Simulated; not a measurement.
Input and command of a calculation (plane waves; scalar-relativistic PAW potentials unless the input names others):

```yaml
crystal:
  lattice:
    - [5.6274387214, 0.0, 0.0]
    - [0.0, 5.6274387214, 0.0]
    - [0.0, 0.0, 5.6274387214]
  atoms:
    - { symbol: Li, position: [0.25, 0.25, 0.25] }
    - { symbol: Li, position: [0.25, 0.75, 0.75] }
    - { symbol: Li, position: [0.75, 0.75, 0.25] }
    - { symbol: Li, position: [0.75, 0.25, 0.75] }
    - { symbol: Ca, position: [0.0, 0.0, 0.0] }
    - { symbol: Ca, position: [0.5, 0.5, 0.5] }
basis:
  ecutwfc: 420
kpoints:
  mp_grid: { grid: [8, 8, 8] }
hamiltonian:
  xc: pbe
scf:
  occupations: { method: gaussian, width: 0.1 }
  max_iter: 5
output:
  forces: true
  eigenvalues: true
  stress: true
relax:
  adjacent_minimum: "off"
  f_tol: 0.01
  max_steps: 80
  cell: { stress_tol: 0.05 }
```

```bash
dft run input.yaml --threads 1 --pin off --max-ram 2560MiB --backend cpu --events-out ev --progress --plain --runs-dir out
```

Abridged log:
```
Basis set: ecut = 420 eV, 3431 PW (Γ), exchange–correlation on 80×80×80 points (8 copies of the dense FFT grid, shifted against one another)
Bands: 22, of which v1, the nominal top of the filled ones, is band 16 counted from 1 (15 counted from 0)
Symmetry: 48 space group operations
k-points: 35 of 512
SCF iter   1: F=—  HF=-4445.244987 eV  |F-HF|=—  |Δ(HF+E_count)|=         —  Δρ=3.49e-3  dr2=2.77e-2  ethr=1.77e-3  ⟨swp⟩=7.8  Hψ=4651  notcnv=0
SCF iter   2: F=—  HF=-4445.245339 eV  |F-HF|=—  |Δ(HF+E_count)|=   3.52e-4  Δρ=2.20e-3  dr2=1.20e-2  ethr=8.65e-5  ⟨swp⟩=1.7  Hψ=1106  notcnv=0  defer=2
SCF iter   3: F=—  HF=-4445.245545 eV  |F-HF|=—  |Δ(HF+E_count)|=   2.05e-4  Δρ=4.65e-4  dr2=8.18e-4  ethr=3.74e-5  ⟨swp⟩=5.8  Hψ=4315  notcnv=0
SCF iter   4: F=—  HF=-4445.245411 eV  |F-HF|=—  |Δ(HF+E_count)|=   1.34e-4  Δρ=1.41e-4  dr2=4.23e-5  ethr=2.56e-6  ⟨swp⟩=3.9  Hψ=3854  notcnv=0
SCF iter   5: F=—  HF=-4445.245400 eV  |F-HF|=—  |Δ(HF+E_count)|=   1.05e-5  Δρ=2.94e-5  dr2=1.31e-6  ethr=1.32e-7  ⟨swp⟩=2.5  Hψ=2570  notcnv=0
```

Question: What is wrong with this input?

Answer: The fault is too few SCF iterations (scf.max_iter: not typed → 5, the first being the value of the sound run). Setting it back cures it. The log, from which this was withheld above, says: «Error: did not converge after 5 iterations: dr2 = 1.31e-6 (threshold 1.00e-7), under the density mixer `msr1`, which `scf.mixing.algorithm: auto` chose by the deck's other keys (type `scf.mixing.algorithm: msr1` to keep it); raise `scf.max_iter`, which need not help a stalled SCF, or adjust the mixing (`scf.mixing`) or, under a smearing, its width (`scf.occupations.width` …» The run stopped without converging. A reference run from the same start on usual settings converged, and the end of its own relaxation has pressure 0.00 GPa, largest force 0.000 eV/Å, no gap on the mesh.

The run took 8.3 s on 1 thread of Arm Neoverse V1, on a shared host, peak memory 0.4 GiB.